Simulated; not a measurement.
# All-electron card of PbI2

```
Pb I
1.0
     0.00000    3.98255    3.98255
     3.98255    0.00000    3.98255
     3.98255    3.98255    0.00000
Pb I
1 2
Direct
  0.00000 0.00000 0.00000
  0.25000 0.25000 0.25000
  0.75000 0.75000 0.75000
```

Atom numbers follow the list: Pb1, I2, I3.

The cell was built from the fluorite type and relaxed in the same program, and has space group Fm-3m; it needn't be a known or the stable phase.

Spin–orbit coupling is left out, though it moves levels of the heavy atoms by tenths of an eV or more.

All numbers are computed: DFT, PBE, all-electron LAPW, scalar-relativistic; DFT, PBE, PAW with the program's default frozen-core files, scalar-relativistic.

For LAPW: a Γ-centred 10×10×10 k mesh, Fermi–Dirac smearing of 0.05 eV, basis error target 1 meV/atom, no spin polarisation. PAW takes a cutoff of 420 eV at this cell. The runs share mesh, smearing and spin set-up. Values come from LAPW unless marked.

```yaml
Löwdin_charges_with_0.07_e_of_the_cell_spilling_out_of_the_atomic_basis_so_their_sizes_and_signs_hang_on_that_basis: Pb1 0.45, I2 -0.19 e
Band_gap: 1.68 eV, indirect from X (0.5, 0, 0.5) to the line Γ–X (0.5, 0, 0.5)
Pressure_at_this_cell: 0.01 GPa
Volume_per_atom: 42.11 Å³
```

Problem. Predict this quantity. Bader charges (from the PAW run).

Solution. Pb1 +1.02, I2 -0.51 e.

Problem. Give the computed value. Smallest direct gap on the path.

Solution. 1.92 eV.

Cost: of two timed runs behind this (inputs of 3 atoms), the shorter took 31 s of wall time and the longer 47 s, on one thread of Arm Neoverse V2. Launch command: `dft run input.yaml --threads 1 --pin off --max-ram 3072MiB --backend cpu --events-out ev --progress --plain --runs-dir out`. The hosts were shared, and the program was a development build.
